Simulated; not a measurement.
The calculation used an electronic-structure code, DFT PBE, scalar-relativistic, plane waves, PAW. All cells share a 420 eV cutoff and Γ-centred k meshes spaced at most about 0.3 Å⁻¹ (about 0.25 or finer for metals, 2π included). No spin polarisation.

Temperature and zero-point effects are left out.

Two relaxed structures of Li3Ge4N:

A.

```
CELL_PARAMETERS angstrom
6.67157 0.00000 0.00000
0.00000 3.12100 0.00000
-0.64428 0.00000 6.89759
ATOMIC_POSITIONS crystal
Li 0.81049 0.50000 0.76133
Li 0.43901 0.00000 0.68769
Li 0.06593 0.00000 0.15439
Ge 0.30552 0.50000 0.37465
Ge 0.37467 0.50000 0.00834
Ge 0.75046 0.00000 0.44333
Ge 0.68097 0.00000 0.06156
N 0.57297 0.50000 0.50872
```

B.

```
CELL_PARAMETERS angstrom
3.92330 0.00000 0.00000
-1.96165 3.39768 0.00000
0.00000 0.00000 9.97221
ATOMIC_POSITIONS crystal
Li 0.66667 0.33333 0.95944
Li 0.33333 0.66667 0.04056
Li 0.00000 0.00000 0.50000
Ge 0.00000 0.00000 0.20105
Ge 0.00000 0.00000 0.79895
Ge 0.66667 0.33333 0.30799
Ge 0.33333 0.66667 0.69201
N 0.00000 0.00000 0.00000
```

Task: Which would you expect to be lower, and how large is the difference?

Result: B is lower, by 49 meV/atom. A has space group Pm (No. 6), 18.0 Å³/atom and no gap on its mesh; B has space group P-3m1 (No. 164), 16.6 Å³/atom and no gap. Counting Ge or Li atoms around N (for each partner element, those within 1.25 times its shortest distance or 1.15 times the sum of covalent radii, where it is the nearest in units of that sum or under 1.3), A has N 6 and B has N 8. A holds Ge–Ge chains (shortest 2.57 Å); B holds Ge–Ge nets (shortest 2.50 Å). The denser one is the lower, and pressure would at first widen the difference. In A, Li on its first site is surrounded by 1 N at 2.25 Å and 4 Ge at 2.70–2.80 Å; Ge on its first site is surrounded by 1 N at 1.93 Å, 4 Li at 2.62–2.75 Å and 1 Ge at 2.62 Å; N is surrounded by 3 Ge at 1.93–2.04 Å and 3 Li at 2.23–2.25 Å; 5 more sites not described. In B, around Li on a site of symmetry 3m lie 3 N at 2.30 Å, 3 Li at 2.41 Å and 3 Ge at 2.77 Å; around Ge on its first site lie 1 N at 2.00 Å, 3 Ge at 2.50 Å, 3 Li at 2.77 Å and 1 Li at 2.98 Å; N is surrounded by 2 Ge at 2.00 Å and 6 Li at 2.30 Å; 2 more sites not described. Both come from invented guesses. The lowest form computed isn't among them: it has space group P3m1 (No. 156), 16.6 Å³/atom and lies 73 meV/atom below the best shown.

Cells relaxed within their symmetry can be saddle points. Some types were kept out of the candidates beforehand, so the set may lack a known form.
